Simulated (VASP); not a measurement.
RuF5:

```
Ru F
1.0
     0.00000    3.25589    3.25589
     3.25589    0.00000    3.25589
     3.25589    3.25589    0.00000
Ru F
1 5
Direct
  0.00000 0.00000 0.00000
  0.62500 0.62500 0.62500
  0.12500 0.62500 0.62500
  0.62500 0.62500 0.12500
  0.62500 0.12500 0.62500
  0.25000 0.25000 0.25000
```

The cell was built by a generator and needn't be a form met in nature.

```yaml
Program: VASP 6.6.1
Task: relaxation of cell and atoms
Functional: PBE
Potentials_or_basis: VASP PAW PBE potentials, release 64 (Ru_pv, F)
Cutoff: 520 eV
k_mesh: 4 × 4 × 4
Occupations: gaussian, width 0.15 eV
Spin: no spin polarisation
```

At the start: pressure -12.8 GPa; volume 11.51 Å³/atom.

**Question.** Where does the relaxation end?

**Answer.** Over 6 steps the energy falls by 84.0 meV/atom and the volume is 9.66 Å³/atom (-16.0 %); space group F-43m (No. 216, to 0.05 Å).

Step by step:
| step | energy change (eV) | largest force (eV/Å) | pressure (GPa) | volume (Å³) |
| --- | --- | --- | --- | --- |
| 1 | 0.0000 | 0.1003 | -12.76 | 69.03 |
| 2 | -0.4801 | 0.0677 | -3.35 | 60.27 |
| 3 | -0.5029 | 0.1189 | -0.47 | 58.55 |
| 4 | -0.5033 | 0.1307 | -0.27 | 58.30 |
| 5 | -0.5030 | 0.1398 | 0.17 | 58.04 |
| 6 | -0.5041 | 0.0479 | 0.40 | 57.96 |

Final structure:
```cif
data_structure
_symmetry_space_group_name_H-M 'P 1'
_symmetry_Int_Tables_number 1
_cell_length_a 4.3440
_cell_length_b 4.3440
_cell_length_c 4.3440
_cell_angle_alpha 60.000
_cell_angle_beta 60.000
_cell_angle_gamma 60.000
_cell_volume 57.96
loop_
_atom_site_label
_atom_site_type_symbol
_atom_site_fract_x
_atom_site_fract_y
_atom_site_fract_z
_atom_site_occupancy
Ru1 Ru 0.00000 0.00000 0.00000 1
F1 F 0.62489 0.62489 0.62489 1
F2 F 0.12532 0.62489 0.62489 1
F3 F 0.62489 0.62489 0.12532 1
F4 F 0.62489 0.12532 0.62489 1
F5 F 0.25000 0.25000 0.25000 1
```

Caveat: the k mesh is coarse (spacing up to 0.42 Å⁻¹), so the values aren't converged; the volume moved by over 15 % at a fixed basis, so the end points are rough; an odd number of electrons without spin polarisation forces a metal; a magnetic or distorted state may lie lower.

The PBE cell relaxation behind this (6 atoms in its input) needed 27 s on one MPI rank of Intel Xeon 6975P-C (Granite Rapids). The command was `mpirun -np 1 vasp_std > vasp.out`. The host was shared with other jobs, which can slow a run.
